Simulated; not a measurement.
Cu Kα1 powder pattern (kinematic, no thermal factors).
```json
{"2θ (°)": "17.91", "relative intensity": "20"}
{"2θ (°)": "22.95", "relative intensity": "25"}
{"2θ (°)": "24.66", "relative intensity": "87"}
{"2θ (°)": "24.68", "relative intensity": "100"}
{"2θ (°)": "27.01", "relative intensity": "12"}
{"2θ (°)": "29.25", "relative intensity": "13"}
{"2θ (°)": "29.28", "relative intensity": "13"}
{"2θ (°)": "32.67", "relative intensity": "6"}
{"2θ (°)": "32.68", "relative intensity": "5"}
{"2θ (°)": "33.93", "relative intensity": "4"}
{"2θ (°)": "33.94", "relative intensity": "11"}
{"2θ (°)": "33.96", "relative intensity": "7"}
{"2θ (°)": "35.71", "relative intensity": "19"}
{"2θ (°)": "35.75", "relative intensity": "15"}
{"2θ (°)": "36.28", "relative intensity": "33"}
{"2θ (°)": "37.49", "relative intensity": "10"}
{"2θ (°)": "37.51", "relative intensity": "19"}
{"2θ (°)": "37.54", "relative intensity": "9"}
{"2θ (°)": "42.86", "relative intensity": "3"}
{"2θ (°)": "42.89", "relative intensity": "5"}
{"2θ (°)": "42.93", "relative intensity": "2"}
{"2θ (°)": "43.34", "relative intensity": "6"}
{"2θ (°)": "43.39", "relative intensity": "7"}
{"2θ (°)": "46.88", "relative intensity": "43"}
{"2θ (°)": "47.82", "relative intensity": "4"}
{"2θ (°)": "47.84", "relative intensity": "2"}
{"2θ (°)": "49.58", "relative intensity": "2"}
{"2θ (°)": "49.62", "relative intensity": "5"}
{"2θ (°)": "49.66", "relative intensity": "2"}
{"2θ (°)": "50.56", "relative intensity": "3"}
{"2θ (°)": "50.60", "relative intensity": "4"}
{"2θ (°)": "51.81", "relative intensity": "16"}
{"2θ (°)": "51.86", "relative intensity": "17"}
{"2θ (°)": "52.81", "relative intensity": "3"}
{"2θ (°)": "52.82", "relative intensity": "3"}
{"2θ (°)": "53.67", "relative intensity": "13"}
{"2θ (°)": "53.68", "relative intensity": "11"}
{"2θ (°)": "53.69", "relative intensity": "8"}
{"2θ (°)": "53.70", "relative intensity": "10"}
{"2θ (°)": "54.91", "relative intensity": "3"}
{"2θ (°)": "54.97", "relative intensity": "4"}
{"2θ (°)": "55.69", "relative intensity": "1"}
{"2θ (°)": "56.21", "relative intensity": "2"}
{"2θ (°)": "56.22", "relative intensity": "2"}
{"2θ (°)": "56.23", "relative intensity": "3"}
{"2θ (°)": "56.26", "relative intensity": "3"}
{"2θ (°)": "57.36", "relative intensity": "2"}
{"2θ (°)": "57.40", "relative intensity": "4"}
{"2θ (°)": "57.45", "relative intensity": "3"}
{"2θ (°)": "60.28", "relative intensity": "4"}
{"2θ (°)": "60.30", "relative intensity": "3"}
{"2θ (°)": "60.32", "relative intensity": "5"}
{"2θ (°)": "60.36", "relative intensity": "4"}
{"2θ (°)": "60.65", "relative intensity": "13"}
{"2θ (°)": "60.72", "relative intensity": "13"}
{"2θ (°)": "60.99", "relative intensity": "2"}
{"2θ (°)": "61.04", "relative intensity": "2"}
{"2θ (°)": "65.72", "relative intensity": "2"}
{"2θ (°)": "65.75", "relative intensity": "2"}
{"2θ (°)": "65.78", "relative intensity": "2"}
{"2θ (°)": "65.82", "relative intensity": "2"}
{"2θ (°)": "66.03", "relative intensity": "4"}
{"2θ (°)": "66.03", "relative intensity": "1"}
{"2θ (°)": "66.08", "relative intensity": "8"}
{"2θ (°)": "66.13", "relative intensity": "4"}
{"2θ (°)": "68.46", "relative intensity": "6"}
{"2θ (°)": "68.48", "relative intensity": "6"}
{"2θ (°)": "69.21", "relative intensity": "1"}
{"2θ (°)": "70.88", "relative intensity": "3"}
{"2θ (°)": "70.94", "relative intensity": "2"}
{"2θ (°)": "71.42", "relative intensity": "1"}
{"2θ (°)": "72.41", "relative intensity": "6"}
{"2θ (°)": "72.44", "relative intensity": "6"}
{"2θ (°)": "72.47", "relative intensity": "5"}
{"2θ (°)": "72.52", "relative intensity": "5"}
{"2θ (°)": "73.27", "relative intensity": "1"}
{"2θ (°)": "73.98", "relative intensity": "3"}
{"2θ (°)": "74.01", "relative intensity": "4"}
{"2θ (°)": "75.05", "relative intensity": "2"}
{"2θ (°)": "75.11", "relative intensity": "1"}
{"2θ (°)": "75.73", "relative intensity": "1"}
{"2θ (°)": "76.13", "relative intensity": "1"}
{"2θ (°)": "76.18", "relative intensity": "1"}
{"2θ (°)": "77.03", "relative intensity": "2"}
{"2θ (°)": "77.95", "relative intensity": "1"}
{"2θ (°)": "77.96", "relative intensity": "1"}
{"2θ (°)": "78.67", "relative intensity": "1"}
{"2θ (°)": "78.69", "relative intensity": "2"}
{"2θ (°)": "79.67", "relative intensity": "2"}
{"2θ (°)": "79.74", "relative intensity": "2"}
{"2θ (°)": "79.98", "relative intensity": "3"}
{"2θ (°)": "80.03", "relative intensity": "5"}
{"2θ (°)": "80.11", "relative intensity": "3"}
{"2θ (°)": "80.34", "relative intensity": "1"}
{"2θ (°)": "80.76", "relative intensity": "2"}
{"2θ (°)": "80.76", "relative intensity": "2"}
{"2θ (°)": "80.79", "relative intensity": "2"}
{"2θ (°)": "80.82", "relative intensity": "2"}
{"2θ (°)": "81.62", "relative intensity": "1"}
{"2θ (°)": "81.68", "relative intensity": "1"}
{"2θ (°)": "84.24", "relative intensity": "1"}
{"2θ (°)": "84.25", "relative intensity": "1"}
{"2θ (°)": "84.57", "relative intensity": "1"}
{"2θ (°)": "84.66", "relative intensity": "1"}
{"2θ (°)": "84.80", "relative intensity": "1"}
{"2θ (°)": "84.91", "relative intensity": "1"}
{"2θ (°)": "86.20", "relative intensity": "1"}
{"2θ (°)": "89.12", "relative intensity": "1"}
{"2θ (°)": "89.18", "relative intensity": "1"}
{"2θ (°)": "89.22", "relative intensity": "1"}
{"2θ (°)": "89.32", "relative intensity": "1"}
{"2θ (°)": "89.37", "relative intensity": "1"}
{"2θ (°)": "89.42", "relative intensity": "2"}
{"2θ (°)": "89.48", "relative intensity": "1"}
```

The pattern is computed from a structure relaxed with DFT PBE, scalar-relativistic, plane waves, PAW. No spin polarisation. Its elements are Hf, O, Ti.

Question: Give the structure.

Answer: HfTi$_{3}$O$_{8}$.
Space group C2 (No. 5). a = 5.476 Å, b = 5.477 Å, c = 9.896 Å, α = 90.00°, β = 90.09°, γ = 90.00°
```
atom  site  symmetry       x       y       z
  Hf    2b         2  0.5000  0.6263  0.5000
  Ti    2a         2  0.5000  0.1382  0.0000
  Ti    4c         1  0.7341  0.8622  0.2369
   O    4c         1  0.2515  0.8749  0.9617
   O    4c         1  0.7498  0.8767  0.4402
   O    4c         1  0.5011  0.1262  0.8002
   O    4c         1  0.5006  0.6276  0.2793
```

A pattern alone doesn't exclude other cells with like lines; this is the one computed.

The cell was found from a structure generator's guess, not taken from experiment.

Wall time of the runs with 12 atoms in the input, where recorded: PBE single point, 3.5 min; PBE cell relaxation, 4 min. They ran on 4 threads of Intel Xeon at 2.5 GHz (Skylake/Cascade Lake). Launch command: `dft run input.yaml --threads 4 --pin off --max-ram 8192MiB --backend cpu --events-out ev --progress --plain --runs-dir out`. Each time covers all that its run computed. The hosts were shared with other jobs. The program was a development build.
